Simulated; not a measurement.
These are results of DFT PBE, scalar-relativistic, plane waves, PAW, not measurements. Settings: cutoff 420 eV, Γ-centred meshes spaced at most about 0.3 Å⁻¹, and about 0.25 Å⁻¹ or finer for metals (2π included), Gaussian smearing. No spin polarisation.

Temperature and zero-point effects are left out.

Two forms of Ga₂Te₂S were relaxed alike.

A.

```
CELL_PARAMETERS angstrom
4.23105 0.00000 0.00000
-2.11552 3.66419 0.00000
0.00000 0.00000 8.17215
ATOMIC_POSITIONS crystal
Ga 0.66667 0.33333 0.39183
Ga 0.33333 0.66667 0.60817
Te 0.33333 0.66667 0.22690
Te 0.66667 0.33333 0.77310
S 0.00000 0.00000 0.00000
```

B.

```
CELL_PARAMETERS angstrom
-2.15706 2.15706 6.87511
2.15706 -2.15706 6.87511
2.15706 2.15706 -6.87511
ATOMIC_POSITIONS crystal
Ga 0.25000 0.75000 0.50000
Ga 0.75000 0.25000 0.50000
Te 0.37964 0.37964 0.00000
Te 0.62036 0.62036 0.00000
S 0.00000 0.00000 0.00000
```

Question: Which is lower in energy, and by how much?

Answer: A is lower, by 87 meV/atom. A has space group P-3m1 (No. 164), 25.3 Å³/atom and no gap on its mesh; B has space group I4/mmm (No. 139), 25.6 Å³/atom and no gap. Counting S or Te atoms around Ga (for each partner element, those within 1.25 times its shortest distance or 1.15 times the sum of covalent radii, where it is the nearest in units of that sum or under 1.3), A and B both have Ga 4. Even the lower one lies +0.07 eV/atom against the reference forms of the elements (uncorrected), so neither is stable at this level. Both come from invented guesses. The lowest form computed isn't among them: it has space group P4/mmm (No. 123), 31.3 Å³/atom and lies 239 meV/atom below the best shown.

Spin–orbit coupling, which can matter for Te, is left out. The zero gap of P-3m1 may come from the functional, which often closes small gaps. Cells relaxed within their symmetry can be saddle points. Some structure types and database cells were kept out of the candidates from the start, so a known form may be missing.
